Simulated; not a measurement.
Level of theory: DFT PBE, scalar-relativistic, plane waves, PAW. All cells share a 420 eV cutoff and Γ-centred k meshes spaced at most about 0.3 Å⁻¹ (about 0.25 or finer for metals, 2π included). No spin polarisation.

These are static total energies at zero pressure.

Two relaxed structures of ScBSbP3:

1.

```xyz
6
Lattice="4.9841 0.0000 0.0000 0.0000 4.9841 0.0000 0.0000 0.0000 5.3416" Properties=species:S:1:pos:R:3 pbc="T T T"
Sc    0.0000    0.0000    2.6708
B     2.4921    2.4921    0.0000
Sb    0.0000    0.0000    0.0000
P     2.4921    0.0000    2.6708
P     0.0000    2.4921    2.6708
P     2.4921    2.4921    2.6708
```

2.

```xyz
6
Lattice="6.4516 0.0000 0.0000 -3.2258 5.5873 0.0000 0.0000 0.0000 3.0863" Properties=species:S:1:pos:R:3 pbc="T T T"
Sc    0.0000    0.0000    0.0000
B     0.0000    3.7249    0.0000
Sb    3.2258    1.8624    0.0000
P    -1.2928    2.9785    1.5432
P     1.2928    2.9785    1.5432
P     0.0000    5.2177    1.5432
```

Task: Which is lower in energy, and by how much?

Result: Cell 2 is lower, by 261 meV/atom. Cell 1 has space group P4/mmm (No. 123), 22.1 Å³/atom and no gap on its mesh; cell 2 has space group P-6m2 (No. 187), 18.5 Å³/atom and no gap. The shortest distance is 2.49 Å (Sc–P and P–P) in cell 1 and 2.15 Å (B–P) in cell 2. The denser one is the lower, and pressure would at first widen the difference. Even the lower one lies +0.54 eV/atom against the reference forms of the elements (uncorrected), so neither is stable at this level. In cell 1, Sc has 4 P at 2.49 Å and 2 Sb at 2.67 Å; B has 2 P at 2.67 Å; around Sb lie 2 Sc at 2.67 Å; around P on a site of symmetry mmm lie 2 P at 2.49 Å and 2 Sc at 2.49 Å; 1 more site not described. In cell 2, Sc is surrounded by 2 Sc at 3.09 Å; around B lie 6 P at 2.15 Å; around Sb lie 6 P at 2.71 Å and 2 Sb at 3.09 Å; P has 2 B at 2.15 Å, 2 P at 2.59 Å and 2 Sb at 2.71 Å. Both come from invented guesses. The lowest form computed isn't among them: it has space group P3m1 (No. 156), 21.7 Å³/atom and lies 0.50 eV/atom below the best shown.

Spin–orbit coupling, which can matter for Sb, is left out. Cells relaxed within their symmetry can be saddle points. Some candidate types were left out of the draw beforehand, so a known form may be missing.
